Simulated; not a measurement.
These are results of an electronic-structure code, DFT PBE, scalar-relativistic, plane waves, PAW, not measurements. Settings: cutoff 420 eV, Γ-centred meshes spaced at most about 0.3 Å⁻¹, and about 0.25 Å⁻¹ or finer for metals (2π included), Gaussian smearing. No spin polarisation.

These are static total energies at zero pressure.

Two relaxed structures of GaAg₃S₂:

A.

```yaml
crystal:
  lattice:
    - [6.20157, 0.00000, 0.00000]
    - [-3.10079, 5.37072, 0.00000]
    - [0.00000, 0.00000, 3.84653]
  atoms:
    - { symbol: Ga, position: [0.00000, 0.00000, 0.00000] }
    - { symbol: Ag, position: [0.50000, 0.00000, 0.50000] }
    - { symbol: Ag, position: [0.00000, 0.50000, 0.50000] }
    - { symbol: Ag, position: [0.50000, 0.50000, 0.50000] }
    - { symbol: S, position: [0.66667, 0.33333, 0.00000] }
    - { symbol: S, position: [0.33333, 0.66667, 0.00000] }
```

B.

```yaml
crystal:
  lattice:
    - [4.84860, 0.00000, 0.00000]
    - [-2.42430, 4.19901, 0.00000]
    - [0.00000, 0.00000, 9.10255]
  atoms:
    - { symbol: Ga, position: [0.00000, 0.00000, 0.00000] }
    - { symbol: Ag, position: [0.33333, 0.66667, 0.00000] }
    - { symbol: Ag, position: [0.66667, 0.33333, 0.00000] }
    - { symbol: Ag, position: [0.00000, 0.00000, 0.50000] }
    - { symbol: S, position: [0.00000, 0.00000, 0.24470] }
    - { symbol: S, position: [0.00000, 0.00000, 0.75530] }
```

**Question.** Which form is favoured at zero pressure, and by what margin per atom?

**Answer.** A is lower, by 219 meV/atom. A has space group P6/mmm (No. 191), 21.4 Å³/atom and no gap on its mesh; B has space group P6/mmm (No. 191), 30.9 Å³/atom and no gap. Counting S atoms around Ag and Ga (those within 1.25 times the shortest such distance or 1.15 times the sum of covalent radii; the shortest distance is added where it is long for a bond; a slash parts the counts of unlike sites), A has Ga 6 from 3.6 Å, Ag 4 and B has Ga 2, Ag 2/6 from 3.6 Å. The denser one is the lower, and pressure would at first widen the difference. Even the lower one lies +0.11 eV/atom against the reference forms of the elements (uncorrected), so neither is stable at this level. Both come from invented guesses.

Cells relaxed within their symmetry can be saddle points.
